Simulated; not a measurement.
**Ba₂Zn₃O₆: reading a single point**

```
CELL_PARAMETERS angstrom
5.80872 -0.11324 0.03318
-3.00243 5.24722 -0.00925
0.03797 0.00970 6.88978
ATOMIC_POSITIONS crystal
Ba 0.32260 0.99060 0.33649
Ba 0.67961 0.67772 0.01092
O 0.69354 0.10159 0.05913
O 0.89784 0.56630 0.40360
O 0.39218 0.28736 0.69519
O 0.10692 0.67341 0.92063
O 0.55071 0.86109 0.62661
O 0.24887 0.36859 0.31133
Zn 0.44424 0.00691 0.81787
Zn 0.97859 0.42187 0.15023
Zn 0.55371 0.59036 0.48753
```

Level: a composed functional ({exchange: {pbe: 0.58, b88: 0.42}, correlation: pbe}), no spin polarisation; 420 eV; 4×4×3 (shifted by 0.5, 0, 0 steps) mesh; methfessel-paxton occupations (width 0.0346 eV); the program, fixed geometry.

Question: What does the stress say?

Answer: The pressure is -4.1 GPa (compression positive), so with the atoms held at these fractions the cell would first shrink; the forces are large, so a full relaxation may end otherwise. The principal stresses -5.6, -4.0, -2.8 GPa differ, so its shape would change too.

Question: Where is the largest force?

Answer: The largest is on O4: 2.07 eV/Å, components (-1.68, 0.00, -1.21). It makes 82° with the line to a nearest neighbour, Zn10 at 2.10 Å.

Question: Give the Bader charges.

Answer: Bader charges in e: Ba +1.52, Zn +1.15 to +1.22, O -1.22 to -0.99. In the mean Ba gives up most and O takes most.

Question: What do density and ELF say about some of the short contacts?

Answer: O–Zn at 1.85 Å: least valence density 0.76 e/Å³ and ELF 0.23 there. Ba–O at 2.52 Å: least valence density 0.33 e/Å³ and ELF 0.16 there. These are pseudo-fields; inside the PAW spheres they differ from the all-electron ones.

Question: What happens at the Fermi level?

Answer: It is a metal on this mesh, though the bands barely overlap, with about 16 states/eV a cell as the mean within 0.25 eV of the Fermi level, mostly O p (90 %).

Origin: a cell with a point defect, so it need not be a known compound. Caveats: many states at the Fermi level without spin polarisation, so a magnetic state may lie lower; the k mesh is coarse if the cell is a metal; atoms or cell far from equilibrium; forces of this functional can be a tenth off on these datasets.

Time and hardware: the run behind this (11 atoms in its input) took 2.7 min (wall time) on one thread (processor not recorded). The program was a development build.
